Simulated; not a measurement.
A field-response calculation (clamped ions) of an ordered 4-atom cell of MgCdTe₂ on the zincblende lattice (R3m) with the program, at the level r2SCAN. The geometry is the r2SCAN minimum.

```yaml
crystal:
  lattice:
    - [2.304685389, 1.3306107297, 7.503171328]
    - [-2.304685389, 1.3306107297, 7.503171328]
    - [0.0, -2.6612214595, 7.503171328]
  atoms:
    - { symbol: Mg, position: [1.0008270693, 0.0008270693, 0.0008270693] }
    - { symbol: Cd, position: [0.4994689558, 0.4994689558, 0.4994689558] }
    - { symbol: Te, position: [0.3733188524, 0.3733188524, 0.3733188524] }
    - { symbol: Te, position: [0.8763851224, 0.8763851224, 0.8763851224] }
kpoints:
  mp_grid: { grid: [6, 6, 6] }
hamiltonian:
  xc: r2scan
scf:
  occupations: { method: fixed }
dielectric: {}
```

Run as `dft run input.yaml --threads 2 --pin off --max-ram 2211MiB --backend cpu --events-out ev --progress --plain --runs-dir out`. It ended after 7.3 min on 2 threads of Arm Neoverse V1, on a shared host; peak host memory 1.9 GiB.

The job was stopped at its time limit. The log, abridged, up to there:
```
Functional definition: r2SCAN
Crystal: 4 atoms, lattice volume = 138.057 Å³
Basis set: ecut = 500 eV, 3579 PW (Γ)
Bands: 38, of which v1, the nominal top of the filled ones, is band 31 counted from 1 (30 counted from 0)
Symmetry: 6 space group operations
k-points: 68 of 216 (irreducible under 2 space group operations, time reversal used)
preconditioner: auto → Resta (q_TF=auto, 2.388 Å⁻¹)  ε∞=3.2  [ℏωp=16.1 eV]
SCF iter   1: HF=-24187.453524 eV  Δρ=4.44e-3  dr2=1.56e-2
SCF iter   2: HF=-24187.479811 eV  Δρ=2.24e-3  dr2=5.01e-3
SCF iter   3: HF=-24187.481149 eV  Δρ=6.20e-4  dr2=6.31e-4
SCF iter   4: HF=-24187.481305 eV  Δρ=1.29e-4  dr2=3.40e-5
SCF iter   5: HF=-24187.481301 eV  Δρ=5.85e-5  dr2=4.23e-6
SCF iter   6: HF=-24187.481286 eV  Δρ=1.41e-5  dr2=3.38e-7
SCF iter   7: HF=-24187.481286 eV  Δρ=4.07e-6  dr2=2.97e-8
SCF iter   8: HF=-24187.481286 eV  Δρ=1.02e-6  dr2=1.77e-9
SCF iter   9: HF=-24187.481286 eV  Δρ=2.95e-7  dr2=1.24e-10
SCF iter  10: HF=-24187.481286 eV  Δρ=8.18e-8  dr2=1.20e-11
SCF 1 converged in 10 iterations: F = -24187.481286 eV  dr2 = 1.20e-11
NSCF: frozen V_eff on 5 k-points
DFPT response loops at Γ: preconditioner auto → none (the input reference at scf.mixing.eps_inf says where Resta's filter doesn't serve); β = 0.50 […]
```

Q: Where did the run stand, and what was left?

A: The ground state had converged, and the run stood in the linear-response loops, which solve one problem for each independent perturbation on the whole mesh.

No spin polarisation and no zero-point or thermal motion; the cell was built from a prototype and may be hypothetical.
